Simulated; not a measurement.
Level of theory: DFT PBE, scalar-relativistic, plane waves, PAW. Settings: cutoff 420 eV, Γ-centred meshes spaced at most about 0.3 Å⁻¹, and about 0.25 Å⁻¹ or finer for metals (2π included), Gaussian smearing. No spin polarisation.

Temperature and zero-point effects are left out.

Two relaxed structures of Zn2Sb3O2:

A.

```cif
data_structure
_symmetry_space_group_name_H-M 'P3m1'
_symmetry_Int_Tables_number 156
_cell_length_a 3.2724
_cell_length_b 3.2724
_cell_length_c 14.6636
_cell_angle_alpha 90.000
_cell_angle_beta 90.000
_cell_angle_gamma 120.000
_cell_volume 135.99
loop_
_atom_site_label
_atom_site_type_symbol
_atom_site_symmetry_multiplicity
_atom_site_Wyckoff_symbol
_atom_site_fract_x
_atom_site_fract_y
_atom_site_fract_z
_atom_site_occupancy
Zn1 Zn 1 b 0.33333 0.66667 0.39148 1
Zn2 Zn 1 c 0.66667 0.33333 0.57482 1
Sb1 Sb 1 b 0.33333 0.66667 0.77689 1
Sb2 Sb 1 b 0.33333 0.66667 0.20349 1
Sb3 Sb 1 b 0.33333 0.66667 0.99378 1
O1 O 1 c 0.66667 0.33333 0.43870 1
O2 O 1 b 0.33333 0.66667 0.62084 1
```

B.

```cif
data_structure
_symmetry_space_group_name_H-M 'P-3m1'
_symmetry_Int_Tables_number 164
_cell_length_a 3.3464
_cell_length_b 3.3464
_cell_length_c 14.6576
_cell_angle_alpha 90.000
_cell_angle_beta 90.000
_cell_angle_gamma 120.000
_cell_volume 142.15
loop_
_atom_site_label
_atom_site_type_symbol
_atom_site_symmetry_multiplicity
_atom_site_Wyckoff_symbol
_atom_site_fract_x
_atom_site_fract_y
_atom_site_fract_z
_atom_site_occupancy
Zn1 Zn 2 d 0.33333 0.66667 0.57991 1
Sb1 Sb 2 d 0.66667 0.33333 0.18644 1
Sb2 Sb 1 a 0.00000 0.00000 0.00000 1
O1 O 2 d 0.66667 0.33333 0.58099 1
```

Question: Which would you expect to be lower, and how large is the difference?

Answer: A is lower, by 107 meV/atom. A has space group P3m1 (No. 156), 19.4 Å³/atom and no gap on its mesh; B has space group P-3m1 (No. 164), 20.3 Å³/atom and no gap. Counting Sb or Zn atoms around O (for each partner element, those within 1.25 times its shortest distance or 1.15 times the sum of covalent radii, where it is the nearest in units of that sum or under 1.3; a plus sign parts groups by distance over the sum of covalent radii), A has O 4 and B has O 3+1. Origin: A, invented, then shaken at random and relaxed again; B, invented.

Weakly bound directions are ill-defined at this level, which has no dispersion term (P-3m1), and this can change margins and order among such cells. These runs have no spin–orbit coupling, which can matter for Sb. In P3m1, P-3m1 an odd number of electrons in the primitive cell allows no gap without spin; a larger cell or a magnetic state could open one. Cells relaxed within their symmetry can be saddle points.
